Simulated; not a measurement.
Level of theory: DFT PBE, scalar-relativistic, plane waves, PAW. All cells share a 420 eV cutoff and Γ-centred k meshes spaced at most about 0.3 Å⁻¹ (about 0.25 or finer for metals, 2π included). No spin polarisation.

Each guess is relaxed in cell and atoms at zero pressure, on a coarse mesh first where it starts far from rest and then on a converged one. The steps can't lower the symmetry of the start, but it can rise. Energies are static (0 K, no zero-point motion).

Two unrelaxed guesses for SrAl2O2:

A.

Space group P4/mmm (No. 123). a = 4.892 Å, b = 4.892 Å, c = 3.759 Å, α = 90.00°, β = 90.00°, γ = 90.00°
```json
{"atom": "Sr", "site": "1a", "symmetry": "4/mmm", "x": "0.0000", "y": "0.0000", "z": "0.0000"}
{"atom": "Al", "site": "2e", "symmetry": "mmm.", "x": "0.0000", "y": "0.5000", "z": "0.5000"}
{"atom": "O", "site": "1b", "symmetry": "4/mmm", "x": "0.0000", "y": "0.0000", "z": "0.5000"}
{"atom": "O", "site": "1c", "symmetry": "4/mmm", "x": "0.5000", "y": "0.5000", "z": "0.0000"}
```

B.

Space group P6/mmm (No. 191). a = 4.621 Å, b = 4.621 Å, c = 4.382 Å, α = 90.00°, β = 90.00°, γ = 120.00°
| atom | site | symmetry | x | y | z |
| --- | --- | --- | --- | --- | --- |
| Sr | 1b | 6/mmm | 0.0000 | 0.0000 | 0.5000 |
| Al | 2c | -6m2 | 0.3333 | 0.6667 | 0.0000 |
| O | 2d | -6m2 | 0.3333 | 0.6667 | 0.5000 |

Question: Where do they end, and which end is lower?

Answer: B ends lower, by 0.59 eV/atom. A: P4/mmm at 18.0 Å³/atom → P4/mmm at 20.1 Å³/atom; B: P6/mmm at 16.2 Å³/atom → P6/mmm at 16.0 Å³/atom. Counting O atoms around Al and Sr (those within 1.25 times the shortest such distance or 1.15 times the sum of covalent radii), the end of A has Sr 4, Al 2 and the end of B has Sr 6, Al 2. End of A. Conventional cell: a = 3.793 Å, c = 6.999 Å. Sr has 4 O at 2.68 Å; Al has 2 O at 1.90 Å; around O on its first site lie 4 Al at 1.90 Å; 1 more site not described. End of B. Conventional cell: a = 5.048 Å, c = 3.633 Å. Around Sr lie 6 O at 2.91 Å and 12 Al at 3.43 Å; around Al lie 2 O at 1.82 Å, 3 Al at 2.91 Å, 6 Sr at 3.43 Å and 6 O at 3.43 Å; O has 2 Al at 1.82 Å, 3 Sr at 2.91 Å and 3 O at 2.91 Å.

Cells without such a test can be saddle points. Shaken at random and relaxed again, the end of B falls into a cell with space group Cmmm (No. 65), 230 meV/atom lower and the lowest form computed, so it is a saddle point or a shallow minimum. A magnetic state wasn't ruled out in cells without spin, among them P6/mmm, P4/mmm. Some candidate types were left out of the draw beforehand, so a known form may be missing.
